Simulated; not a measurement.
The calculation used DFT PBE, scalar-relativistic, plane waves, PAW. The screen uses 420 eV, coarse Γ-centred meshes (up to 0.6 Å⁻¹ on the start cell), Gaussian smearing of 0.2 eV, tolerances of 0.08 eV/Å and 0.8 GPa and 16 steps at most, with the symmetry of each start kept. No spin polarisation. Energies are free energies per atom, good to about 0.1 eV/atom between metallic cells, end volumes are rough, and groups of ends are read at 0.1 Å.

Two trial cells of LiSc₂AlN₂, not yet relaxed:

A.

```xyz
6
Lattice="-1.8278 1.8278 5.5618 1.8278 -1.8278 5.5618 1.8278 1.8278 -5.5618" Properties=species:S:1:pos:R:3 pbc="T T T"
Li    0.0000    0.0000    0.0000
Sc    0.0000    1.8278    2.7809
Sc    1.8278    0.0000    2.7809
Al    0.0000    0.0000    5.5618
N     0.0000    0.0000    3.9935
N     0.0000    0.0000    7.1300
```

B.

```xyz
6
Lattice="3.6821 0.0000 0.0000 0.0000 3.7369 0.0000 0.0000 0.0000 6.4721" Properties=species:S:1:pos:R:3 pbc="T T T"
Li    1.8410    0.0000    4.3215
Sc    0.0000    0.0000    6.4501
Sc    0.0000    1.8684    3.2584
Al    1.8410    1.8684    1.0670
N     1.8410    1.8684    5.3538
N     1.8410    0.0000    2.2016
```

Question: Compare their energies before and after the relaxation.

Answer: As given, B is lower by 0.32 eV/atom. Relaxed, A is lower by 0.54 eV/atom, so the order turns round. A goes from I4/mmm at 12.4 Å³/atom to I4/mmm at 13.4 Å³/atom and gains 1.16 eV/atom. B goes from Pmm2 at 14.8 Å³/atom to Pmm2 at 11.9 Å³/atom and gains 0.30 eV/atom. The closest pair in A goes from Al–N at 1.57 Å to Al–N at 1.96 Å. The closest pair in B goes from Li–N at 2.12 Å to Al–N at 1.90 Å. At the end: counting N atoms around Al, Li and Sc (those within 1.25 times the shortest such distance or 1.15 times the sum of covalent radii), A has Li 2, Sc 4, Al 2 and B has Li 3, Sc 6, Al 3.

Cost: of two of the runs behind this (PBE cell relaxation; inputs of 6 atoms), the shorter took 17 s of wall time and the longer 32 s, on one thread of Intel Xeon Platinum 8488C (Sapphire Rapids). Launch command: `dft run input.yaml --threads 1 --pin off --max-ram 2560MiB --backend cpu --events-out ev --progress --plain --runs-dir out`. The hosts were shared, and the program was a development build.
